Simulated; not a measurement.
BiPt (zincblende structure)

The computed numbers are results of PBE, scalar-relativistic (no spin polarisation) in a plane-wave PAW code at 420 eV, 10×10×10 k-mesh, Gaussian smearing of 0.05 eV. The datasets are the program's generated set soft_2.

```xyz
2
Lattice="0.0000 3.1209 3.1209 3.1209 0.0000 3.1209 3.1209 3.1209 0.0000" Properties=species:S:1:pos:R:3 pbc="T T T"
Pt    0.0000    0.0000    0.0000
Bi    1.5604    1.5604    1.5604
```

This is a trial structure; measured cells of the compound in the Crystallography Open Database are in space group P63/mmc.

The cell is relaxed to zero pressure at this level.

The cell has space group F-43m (read at 0.01 Å). In it the stress is 0.00, 0.00, 0.00, 0.00, 0.00, 0.00 GPa and the largest force component 0.000 eV/Å. Each change below starts from this cell, without further relaxation. Stress is in GPa, positive in compression, in the order xx, yy, zz, yz, xz, xy; energies are counted from the cell above and are free energies with the smearing's entropy, which match forces and stress in a metal.

Task: One atom was moved along a Cartesian axis, and these forces appeared. Which atom, and about how far?
| atom | Fx (eV/Å) | Fy | Fz |
| --- | --- | --- | --- |
| Pt1 | 0.000 | -1.462 | 0.000 |
| Bi2 | 0.000 | 1.462 | 0.000 |

Result: Atom 1 (Pt) is moved by 0.20 Å along y; the energy changes by 148.0 meV per cell. Moving the other atom the opposite way is the same thing.

Task: What happens when atom 1 (Pt) is moved by 0.08 Å along y?

Result: The energy changes by 23.9 meV per cell, and the force on it along the shift is -0.596 eV/Å (−F/u = 7.46 eV/Å²). Stress: 0.26, 0.01, 0.26, 0.00, 2.20, 0.00.
| atom | Fx (eV/Å) | Fy | Fz |
| --- | --- | --- | --- |
| Pt1 | 0.000 | -0.596 | 0.000 |
| Bi2 | 0.000 | 0.596 | 0.000 |
In a harmonic crystal the energy would rise by −½F·u = ½ × 7.46 × 0.08² eV = 23.9 meV, which matches.

Task: What stress follows from an engineering strain of -2 % in zz, atoms carried along?

Result: 1.41, 1.41, 1.30, 0.00, 0.00, 0.00 GPa; the energy changes by 5.0 meV per cell.
The stress across the strain changes more than along it (C12 over C11 with clamped atoms), which a stable cubic crystal can't show: the cell is unstable or the mesh too coarse.
The change of the stress over the strain gives a clamped-atom stiffness of about 65 GPa for this component, a secant value that lies under the elastic constant in tension and over it in compression, by several per cent for each per cent of strain.
In a harmonic crystal the energy would rise by V(½Cε² − σ₀ε), with σ₀ the stress of the unstrained cell, = 5.0 meV, which matches.

Task: What stress follows from an engineering strain of -2 % in xz, atoms carried along?

Result: 0.03, 0.05, 0.03, 0.00, 0.64, 0.00 GPa; the energy changes by 2.4 meV per cell.
```tsv
atom	Fx (eV/Å)	Fy	Fz
Pt1	0.000	-0.208	0.000
Bi2	0.000	0.208	0.000
```
The change of the stress over the strain gives a clamped-atom stiffness of about 32 GPa for this component.
In a harmonic crystal the energy would rise by V(½Cε² − σ₀ε), with σ₀ the stress of the unstrained cell, = 2.4 meV, which matches.

Task: All atoms and the cell are disturbed at random:
```xyz
2
Lattice="-0.0217 3.1212 3.1129 3.0983 -0.0067 3.0978 3.0875 3.0954 0.0041" Properties=species:S:1:pos:R:3 pbc="T T T"
Pt   -0.0066    0.0080   -0.0238
Bi    1.5477    1.5445    1.5775
```
Give the energy change, the stress and the forces.

Result: 10.4 meV per cell; stress 1.03, 1.03, 0.95, -0.65, 0.65, -1.11 GPa.
| atom | Fx (eV/Å) | Fy | Fz |
| --- | --- | --- | --- |
| Pt1 | 0.192 | -0.185 | 0.266 |
| Bi2 | -0.192 | 0.185 | -0.266 |

Task: All atoms and the cell are disturbed at random:
```xyz
2
Lattice="0.0118 3.1581 3.1322 3.1349 -0.0035 3.1475 3.1361 3.1746 -0.0047" Properties=species:S:1:pos:R:3 pbc="T T T"
Pt    0.0433   -0.0274   -0.0168
Bi    1.5274    1.6097    1.5856
```
Give the energy change, the stress and the forces.

Result: 60.7 meV per cell; stress -1.26, -1.08, -1.02, 2.35, -1.57, -1.20 GPa.
```tsv
atom	Fx (eV/Å)	Fy	Fz
Pt1	-0.701	0.500	0.395
Bi2	0.701	-0.500	-0.395
```

Scalar-relativistic only: spin–orbit splittings of the heavy atoms' levels are missing.

Timing: 7 timed runs behind this (PBE single point; inputs of 2 atoms) needed 3.9 to 21 s of wall time each (median 11 s), on 2 threads of Arm Neoverse V2. Launch command: `dft run input.yaml --threads 2 --pin off --max-ram 2662MiB --backend cpu --events-out ev --progress --plain --runs-dir out`. The hosts were shared, and the program was a development build.
